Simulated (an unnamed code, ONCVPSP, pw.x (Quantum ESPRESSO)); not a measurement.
From atom to crystal: ONCV potential for Li (Z = 3)

lithium (Li), optimised norm-conserving Vanderbilt (ONCV), made with ONCVPSP 4.0.1.1 (patched build) (LDA (Perdew-Wang 92), scalar-relativistic). Core none, reference 1s2 2s1. Waves: 1s+2s: rc 0.90 bohr, ncon 4, nbas 8, qcut 11.7 1/bohr, 2 projectors; p scattering state at 0.24 Ha: rc 0.85 bohr, ncon 5, nbas 9, qcut 9.6 1/bohr, local; d scattering state at 0.03 Ha: rc 0.85 bohr, ncon 5, nbas 9, qcut 12.1 1/bohr, 1 projector. Local part: the p channel. Core correction: none.

Crystal test: diamond Li in pw.x 7.5, no spin, 8³ k-points, Fermi–Dirac smearing 0.01 Ry, cutoffs 150/600 Ry. The reference is all-electron LAPW (unnamed code) with the same functional, mesh and smearing; V0 and B0 come from Birch–Murnaghan fits to the pressures at five volumes. Errors are pseudo minus all-electron; Δ is the rms difference of the E(V) curves that follow from these fits, minima aligned, over ±6 % about the mean V0. Mesh and smearing are coarse, so the numbers serve the comparison and aren't converged zero-temperature values; the lattice is a test structure that the element need not adopt.

All-electron: a0 = 5.734 Å (V0 = 23.57 Å³/atom), B0 = 5.8 GPa.

Q: How far does the potential miss the all-electron equation of state?

A: mean pressure error (GPa): +0.00; a0 (Å): 5.735; a0 error (%): +0.01; B0 error (%): +0.1; Δ (meV/atom): 0.0.

| V (Å³/atom) | P all-electron (GPa) | P pseudo (GPa) |
| --- | --- | --- |
| 22.439 | 0.31 | 0.31 |
| 23.029 | 0.14 | 0.14 |
| 23.620 | -0.01 | -0.01 |
| 24.210 | -0.15 | -0.15 |
| 24.801 | -0.27 | -0.27 |

Q: At the middle volume, how do free energy and pressure move when the wave cutoff is lowered (ecutrho kept at four times it)?

A:

```tsv
cutoff (Ry)	shift of F (meV/atom)	shift of P (GPa)
68	+1618.6	-35.01
90	+292.7	-10.28
120	+12.4	-0.89
```

The run at the middle volume (29 k-points, 6 iterations) took about 60 s on one core of a shared host (Neoverse-N1, 64 threads, 124 GiB, load 58).
